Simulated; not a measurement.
An input:

```yaml
crystal:
  lattice:
    - [0.0, 2.5158775227, 2.5158775227]
    - [2.5158775227, 0.0, 2.5158775227]
    - [2.5158775227, 2.5158775227, 0.0]
  atoms:
    - { symbol: Bi, position: [0.0, 0.0, 0.0] }
hamiltonian:
  xc: pbe
  pseudopotentials:
    kind: paw
    paw:
      Bi: "pseudopotentials/Bi.paw"
basis:
  ecutwfc: 420
  fft_grid_basis: typed
kpoints:
  mp_grid: { grid: [11, 11, 11], shift: [0, 0, 0] }
magnetization:
  spin_polarized: false
scf:
  occupations: { method: fermi_dirac, width: 0.1 }
relax:
  max_steps: 60
  f_tol: 0.01
  cell: {}
output:
  write_density: true
  write_potential: true
  elf: true
  volumetric_format: npy
```

Output

```
Engine: dft, x86_64-unknown-linux-gnu
Pseudopotentials: kind: paw
Pseudopotential: Bi, paw, valence charge 15, recommended cutoff 420 eV (normal) 
Functional definition: PBE
  parameter kappa = 0.804
  parameter beta = 0.06672455060314922
  exchange = pbe_x(kappa = kappa, mu = beta*pi^2/3)
  correlation = pbe_c(beta = beta)
Crystal: 1 atoms, lattice volume = 31.849 Å³
Basis set: ecut = 420 eV, 609 PW (Γ), exchange–correlation on 48×48×48 points (8 copies of the dense FFT grid, shifted against one another)
Bands: 12, of which v1, the nominal top of the filled ones, is band 8 counted from 1 (7 counted from 0)
Symmetry: 48 space group operations
Space group: Fm-3m (ITA 225), of the structure as read, at distance tolerance 3.2e-5 Å
k-points: 56 of 1331
Non-local potential: Bi, projectors of the file, l = 0: 2, l = 1: 2, l = 2: 2, l = 3: 2
PAW form: soft (Blöchl's): semilocal exchange-correlation on the pseudo side does not see the compensation charge
PAW one-centre angular grid: Bi, 590 points (default); XC on 64 Gauss nodes
Initial density: superposition of atomic densities (neutral atoms: chi_scale 0, normalization atom), corrected by the library's trained network
Initial wavefunctions: pseudopotential atomic-orbital guess
Functional: x = pbe(κ = 0.804, μ = 0.2195149727645171), c = pbe(β = 0.06672455060314922)
SCF iter   1: F=—  HF=-12396.373014 eV  |F-HF|=—  |Δ(HF+E_count)|=         —  Δρ=9.77e-4  dr2=2.32e-4  ethr=1.77e-3  ⟨swp⟩=5.2  Hψ=3836  notcnv=0
SCF iter   2: F=—  HF=-12396.372525 eV  |F-HF|=—  |Δ(HF+E_count)|=   4.89e-4  Δρ=4.78e-4  dr2=4.41e-5  ethr=1.55e-6  ⟨swp⟩=2.4  Hψ=1567  notcnv=0
SCF iter   3: F=—  HF=-12396.372574 eV  |F-HF|=—  |Δ(HF+E_count)|=   4.85e-5  Δρ=1.94e-4  dr2=8.11e-6  ethr=2.94e-7  ⟨swp⟩=1.9  Hψ=727  notcnv=0
iter 4 did not close the SCF: its close was put off for the readings that it lacked (scf_convergence_deferred on its scf_iter line)
SCF iter   4: F=-12396.372583 eV  HF=-12396.372583 eV  |F-HF|=3.53e-8  |Δ(HF+E_count)|=   8.95e-6  Δρ=1.84e-5  dr2=5.44e-8  ethr=5.41e-8  ⟨swp⟩=2.2  Hψ=783  notcnv=0
iter 5 did not close the SCF: its close was put off for the readings that it lacked (scf_convergence_deferred on its scf_iter line)
SCF iter   5: F=-12396.372583 eV  HF=-12396.372583 eV  |F-HF|=1.04e-9  |Δ(HF+E_count)|=   1.67e-8  Δρ=2.64e-6  dr2=1.17e-9  ethr=3.63e-10  ⟨swp⟩=2.1  Hψ=1067  notcnv=0
SCF iter   6: F=-12396.372583 eV  HF=-12396.372583 eV  |F-HF|=3.09e-11  |Δ(HF+E_count)|=  8.64e-10  Δρ=3.42e-7  dr2=2.68e-11  ethr=7.79e-12  ⟨swp⟩=5.7  Hψ=3530  notcnv=0
SCF 1 converged in 6 iterations: F = -12396.372583 eV  dr2 = 2.68e-11
relax step   1: F+E_penalty+E_count = -12396.37258270 eV  Δ(F+E_penalty+E_count) = +0.000e0 eV  max|allowed force component| = 0.000e0 eV/Å  Δτ_max = 0.0000 Å  P = +0.035 GPa  Ω = 31.849 Å³  (6 SCF iters, dr2 threshold 1.00e-7 eV, accepted)
Initial density: handed on by an earlier stage of this run
Initial wavefunctions: pseudopotential atomic-orbital guess (no wavefunctions were taken with the density)
iter 1 solved again at ethr=1.10e-7 eV; its pass at ethr=3.10e-3 eV (dr2=1.65e-5 eV) is discarded
SCF iter   1: F=—  HF=-12396.372571 eV  |F-HF|=—  |Δ(HF+E_count)|=         —  Δρ=6.15e-7  dr2=7.63e-11  ethr=1.10e-7  ⟨swp⟩=3.3  Hψ=5731  notcnv=0
eigensolver tolerance schedule: the retry pair's looser diagonalisation over-reported the residual by 215648.32 of it (diagonalisation noise at an unbounded share of the residual, at the tolerance the schedule requests for it); recorded, not acted on — ethr = c·dr2/N_el stays at c = 1.0e-1
SCF iter   2: F=—  HF=-12396.372583 eV  |F-HF|=—  |Δ(HF+E_count)|=   1.18e-5  Δρ=1.93e-7  dr2=1.02e-11  ethr=1.00e-12  ⟨swp⟩=3.9  Hψ=1644  notcnv=0
SCF iter   3: F=-12396.372583 eV  HF=-12396.372583 eV  |F-HF|=7.28e-12  |Δ(HF+E_count)|=  9.46e-11  Δρ=7.90e-8  dr2=1.43e-12  ethr=1.00e-12  ⟨swp⟩=8.5  Hψ=3862  notcnv=0
SCF 2 converged in 3 iterations: F = -12396.372583 eV  dr2 = 1.43e-12
relax step   2: F+E_penalty+E_count = -12396.37258270 eV  Δ(F+E_penalty+E_count) = -1.091e-11 eV  max|allowed force component| = 0.000e0 eV/Å  Δτ_max = 0.0000 Å  P = +0.035 GPa  Ω = 31.849 Å³  stress off target by 3.53e-2 GPa  SCF on the basis re-selected at this cell (its energy is not comparable with the rows above)  (3 SCF iters)
basis re-selected at this cell: Δ(F+E_penalty+E_count) = -1.091e-11 eV, ΔP = +0.000 GPa vs the last step (what re-selecting the basis moved, of the pressure what is left beyond the Pulay correction that the steps carried, after the strain that the cell walked since its last selection, with what the two solves' SCF thresholds leave and, on support functions, any second-order correction that the steps lacked; it is no measure of the basis error at this ecutwfc). This SCF's stress stands 3.53e-2 GPa from its target on what of the cell is left free (relax.cell.stress_tol is 5.00e-2 GPa) and its largest allowed force component is 0.00e0 eV/Å (relax.f_tol is 1.00e-2 eV/Å): within both
SCF converged after 3 iterations
Free energy (F): -12396.372583 eV
Harris-Foulkes:  -12396.372583 eV  (|F-HF|=7.28e-12)
Internal energy: -12396.342010 eV  (E = F + TS)
E sigma→0 (E₀):  -12396.357296 eV
Entropy (-TS):   -0.030573 eV (-30.573 meV/atom)
Fermi energy:    11.476162 eV
--- Per-component energies (eV) ---
  E_band       = -87.252849
  E_kinetic    = 301.689544
  E_local      = -1416.525403  (includes V_loc(G=0)·N_el)
  E_nonlocal   = 559.975454
  E_hartree    = 448.857448
  E_xc         = -151.319532
  E_vxc        = -144.246417  (∫ρ·V_xc dr)
  E_paw        = -10662.934977  (= ΣΔE_a)
  E_vpaw       = -285.860535  (= ΣTr[D̂ρ^β])
  E_aug_tail   = -0.000428  (compensation charges beyond the density's cutoff)
  E_ewald      = -1476.084116
  E_smearing   = -0.030573  (= −TS)
  E_closure    = 0.000000  (closes the sum)
  Σ components = -12396.372583   (vs F -12396.372583, Δ=0.00e0)
--- Forces (eV/Å), atoms counted from 1 ---
  atom   1  Bi    -0.00000000     0.00000000     0.00000000
  max |Σ_I F_I| component: 1.50e-29 eV/Å
--- Stress (GPa, compression-positive) ---
        0.035292       0.000000      -0.000000
        0.000000       0.035292      -0.000000
       -0.000000       0.000000       0.035292
  P = ⅓ Tr σ = 0.0353 GPa (0.353 kbar)
--- Band table (eV; the first three rows and the last of 56) ---
  k-point 0: bands = ["-11.6277", "-11.6277", "-11.6277", "-11.5633", "-11.5633", "-1.9763", "16.2549", "16.2549", "16.2549", "20.0595", "20.5276", "22.1399"]
  k-point 1: bands = ["-11.6267", "-11.6220", "-11.6220", "-11.5631", "-11.5631", "-1.8379", "14.7361", "16.0941", "16.0941", "19.8352", "21.1052", "22.4247"]
  k-point 2: bands = ["-11.6243", "-11.6120", "-11.6120", "-11.5572", "-11.5572", "-1.4296", "12.2130", "15.7121", "15.7121", "19.1842", "22.6562", "22.6897"]
  k-point 55: bands = ["-11.6192", "-11.5932", "-11.5735", "-11.5350", "-11.4805", "1.8363", "8.5384", "8.8136", "10.8038", "19.6048", "21.8938", "22.8199"]
--- Relaxed structure (1 steps of the walk, 1 accepted, 1 SCFs on fresh bases) ---
  F+E_penalty+E_count = -12396.37258270 eV   max|allowed force component| = 0.000e0 eV/Å   (the final SCF, on the basis selected at the relaxed cell)
  cell:  # Å, volume = 31.8492 Å³
    - [0.0, 2.5158775227, 2.5158775227]
    - [2.5158775227, 0.0, 2.5158775227]
    - [2.5158775227, 2.5158775227, 0.0]
  atoms:
    - { symbol: Bi, position: [0.0, 0.0, 0.0] }
```

Command:

```sh
dft run input.yaml --threads 1 --pin off --max-ram 3584MiB --backend cpu --events-out ev --progress --plain --runs-dir out
```

On 1 thread of Intel(R) Xeon(R) Platinum 8259CL CPU @ 2.50GHz (Skylake/Cascade Lake) (shared host) this took about 5 s of wall time and 4.5 s of CPU time.
